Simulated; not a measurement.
CuI: computed DOS

```cif
data_structure
_symmetry_space_group_name_H-M 'P6_3mc'
_symmetry_Int_Tables_number 186
_cell_length_a 4.2881
_cell_length_b 4.2881
_cell_length_c 7.0565
_cell_angle_alpha 90.000
_cell_angle_beta 90.000
_cell_angle_gamma 120.000
_cell_volume 112.37
loop_
_atom_site_label
_atom_site_type_symbol
_atom_site_symmetry_multiplicity
_atom_site_Wyckoff_symbol
_atom_site_fract_x
_atom_site_fract_y
_atom_site_fract_z
_atom_site_occupancy
Cu1 Cu 2 b 0.33333 0.66667 0.00156 1
I1 I 2 b 0.33333 0.66667 0.37444 1
```

The runs use the primitive cell with vectors (4.288, 0.000, 0.000), (-2.144, 3.714, 0.000), (0.000, 0.000, 7.056) Å, to which the k mesh refers.

The cell was built from the wurtzite type and relaxed in the same program, and has space group P6_3mc; it needn't be a known or the stable phase.

No spin–orbit coupling, which matters for the heavy atoms here.

The calculation used DFT, PBE, all-electron LAPW, scalar-relativistic.

Numerical set-up: a Γ-centred 10×10×6 k mesh, Fermi–Dirac smearing of 0.08 eV, basis error target 1 meV/atom, no spin polarisation.

States per eV and cell, averaged over 0.4 eV, from -5.7 to 4.9 eV, with energies (bin centres) from the valence-band top; empty bins are left out. The partial columns, the largest 3 alone, are projections on Löwdin-orthogonalised atomic shells (those that the program's projection atoms carry: the occupied ones and, for some elements, an empty d or f shell; other empty shells have no column), summed over atoms of an element. Weights on diffuse s and p shells depend on that basis and aren't pure angular character.

```csv
E (eV),total,Cu 3d,I 5p,Cu 4s
-5.6,0.67,0.02,0.50,0.15
-5.2,6.26,0.25,4.54,1.36
-4.8,1.99,0.20,1.40,0.32
-4.4,2.83,0.35,2.30,0.12
-4.0,5.71,1.14,4.40,0.09
-3.6,12.54,3.91,8.46,0.05
-2.0,10.74,10.58,0.03,0.05
-1.6,19.62,18.77,0.44,0.13
-1.2,9.18,7.34,1.53,0.08
-0.8,7.55,5.15,2.17,0.05
-0.4,2.56,1.53,0.97,0.01
0.0,0.34,0.19,0.15,0.00
1.6,0.05,0.00,0.01,0.03
2.0,0.15,0.00,0.02,0.09
2.4,0.80,0.01,0.13,0.42
2.8,3.29,0.05,0.54,1.49
3.2,3.84,0.05,0.68,1.67
3.6,1.50,0.02,0.27,0.58
4.0,1.04,0.01,0.15,0.31
4.4,4.67,0.05,0.28,0.48
4.8,2.90,0.02,0.16,0.30
```

(1) Which of the resolved shells contributes most in the top eV of the valence band?

(2) Where is the centre of the filled Cu 3d states between -13 eV and the top of the filled states?

Answers

(1) Cu 3d, with 66 % of all states there; I 5p follows with 31 %.

(2) -1.82 eV from the valence-band top.

Cost: the run behind this (4 atoms in its input) took 4.7 min (wall time) on one thread (processor not recorded). The program was a development build.
